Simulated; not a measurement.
**Settings compared: Ba₂GeO₄**

Run with:

```bash
dft run input.yaml --threads 1 --pin off --max-ram 2560MiB --backend cpu --events-out ev --progress --plain --runs-dir out
```

input.yaml:

```yaml
crystal:
  lattice:
    - [0.0, 4.201471, 0.0]
    - [4.201471, 0.0, 0.0]
    - [2.100735, 2.100735, -6.503673]
  atoms:
    - { symbol: O, position: [0.0, 0.5, 0.0] }
    - { symbol: O, position: [0.5, 0.0, 0.0] }
    - { symbol: Ba, position: [0.355, 0.355, 0.29] }
    - { symbol: Ba, position: [0.645, 0.645, 0.71] }
    - { symbol: Ge, position: [0.0, 0.0, 0.0] }
    - { symbol: O, position: [0.155, 0.155, 0.69] }
    - { symbol: O, position: [0.845, 0.845, 0.31] }
  symmetry: { tolerance: 0.0003 }
kpoints:
  mp_grid: { grid: [5, 5, 5], shift: [0, 0, 0] }
magnetization:
  spin_polarized: false
scf:
  occupations: { method: gaussian, width: 0.0557 }
hamiltonian:
  pseudopotentials: { kind: paw }
  xc: pbe
basis:
  ecutwfc: 420
output:
  forces: true
  stress: true
  eigenvalues: true
```

Origin of the cell: a known structure type with other elements, at an estimated volume, so it need not be a known compound.

Output of this run (shortened):

```
Pseudopotentials: kind: paw
Pseudopotential: O, paw, valence charge 6, recommended cutoff 420 eV (normal), O.paw
Pseudopotential: Ba, paw, valence charge 10, recommended cutoff 420 eV (normal), Ba.paw
Pseudopotential: Ge, paw, valence charge 14, recommended cutoff 420 eV (normal), Ge.paw
Functional definition: PBE
  exchange = pbe_x(kappa = kappa, mu = beta*pi^2/3)
  correlation = pbe_c(beta = beta)
Crystal: 7 atoms, lattice volume = 114.805 Å³
Basis set: ecut = 420 eV, 2201 PW (Γ), exchange–correlation on 60×60×96 points (8 copies of the dense FFT grid, shifted against one another)
Bands: 36, of which v1, the nominal top of the filled ones, is band 29 counted from 1 (28 counted from 0)
Symmetry: 16 space group operations
Space group: I4/mmm (ITA 139), of the structure as read, at distance tolerance 1.5e-3 Å
[… 7 lines left out …]
Initial density: superposition of atomic densities (neutral atoms: chi_scale 0, normalization atom), corrected by the library's trained network
Functional: x = pbe(κ = 0.804, μ = 0.219515), c = pbe(β = 0.066725)
SCF iter   1: F=—  HF=-18469.692508 eV  Δρ=2.00e-3  dr2=4.25e-3  defer=5
SCF iter   2: F=—  HF=-18469.693894 eV  Δρ=1.43e-3  dr2=1.84e-3  defer=14
SCF iter   3: F=—  HF=-18469.693778 eV  Δρ=5.68e-4  dr2=2.82e-4  defer=5
SCF iter   4: F=—  HF=-18469.694118 eV  Δρ=4.78e-4  dr2=2.23e-4  defer=5
SCF iter   5: F=—  HF=-18469.694070 eV  Δρ=1.45e-4  dr2=2.63e-5  defer=5
SCF iter   6: F=—  HF=-18469.694085 eV  Δρ=4.16e-5  dr2=1.98e-6  defer=5
SCF iter   7: F=—  HF=-18469.694087 eV  Δρ=1.34e-5  dr2=1.50e-7  defer=5
SCF iter   8: F=-18469.694087 eV  HF=-18469.694087 eV  Δρ=4.18e-6  dr2=1.85e-8
SCF 1 converged in 8 iterations: F = -18469.694087 eV  dr2 = 1.85e-8
SCF converged after 8 iterations
Free energy (F): -18469.694087 eV
Harris-Foulkes:  -18469.694087 eV  (|F-HF|=9.57e-10)
Internal energy: -18469.694087 eV  (E = F + TS)
E sigma→0 (E₀):  -18469.694087 eV
Fermi energy:    9.004782 eV
--- Per-component energies (eV) ---
  E_band       = -155.885748
  E_kinetic    = 1144.163392
  E_local      = -4842.996751  (includes V_loc(G=0)·N_el)
  E_nonlocal   = 727.170117
  E_hartree    = 2031.254926
  E_xc         = -708.129821
  E_vxc        = -714.426342  (∫ρ·V_xc dr)
  E_paw        = -13106.328665  (= ΣΔE_a)
  E_vpaw       = -532.322348  (= ΣTr[D̂ρ^β])
  E_aug_tail   = 0.009695  (compensation charges beyond the density's cutoff)
  E_ewald      = -3714.836979
  E_smearing   = -0.000000  (= −TS)
  Σ components = -18469.694087   (vs F -18469.694087, Δ=0.00e0)
--- Forces (eV/Å), atoms counted from 1 ---
  atom   1  O     -0.000000    -0.000000     0.000000
  atom   2  O      0.000000    -0.000000     0.000000
  atom   3  Ba     0.000000     0.000000     0.425323
  atom   4  Ba    -0.000000    -0.000000    -0.425323
  atom   5  Ge     0.000000    -0.000000     0.000000
  atom   6  O     -0.000000    -0.000000    -1.513469
  atom   7  O      0.000000     0.000000     1.513469
  max |Σ_I F_I| component: 0.0 eV/Å
--- Stress (GPa, compression-positive) ---
       -7.786309       0.000000       0.000000
        0.000000      -7.786309       0.000000
        0.000000       0.000000      -7.644220
  P = ⅓ Tr σ = -7.7389 GPa (-77.389 kbar)
```

The same input was run again with these changes:

1. `magnetization` { spin_polarized: false } → { spin_polarized: true } (starts: ferro); typed moments: O1 2, O2 1, Ba3 3, Ba4 3, Ge5 3, O6 1, O7 2
2. `scf.lower_state_search` default → "off"; `hamiltonian.xc` pbe → r2scan
3. `scf.occupations.width` 0.0557 → default; `scf.occupations.method` gaussian → tetrahedron_uncorrected; `basis.ecutwfc` 420 → "200 eV"
4. `scf.convergence.dr2_threshold` default → 1.0e-14; `scf.max_iter` default → 50

```tsv
run	end	SCF iterations	P (GPa)	max force component (eV/Å)	moment (μB)	ΔE(σ→0) (meV/atom)
base	converged	8	-7.74	1.513	–	0
1	converged	18	-7.74	1.513	0.00	0.00
2	converged	8	-11.20	1.965	–	–
3	converged	8	-1.22	0.536	–	4920.50
4	converged	13	-7.74	1.513	–	0.00
```

Energies are compared only where functional, datasets, charge and starting cell are the same.

Not properties of the system: run 3 (too coarse or loose: `basis.ecutwfc` = "200 eV").

Run 1: a starting moment was lost.
Run 2: the cutoff lies below the datasets' advice.
Run 3: the cutoff lies below the datasets' advice.

Time of the base run: 4.5 s on 1 thread of Arm Neoverse V2 (shared host), peak memory 0.39 GiB, from the program's own first density.
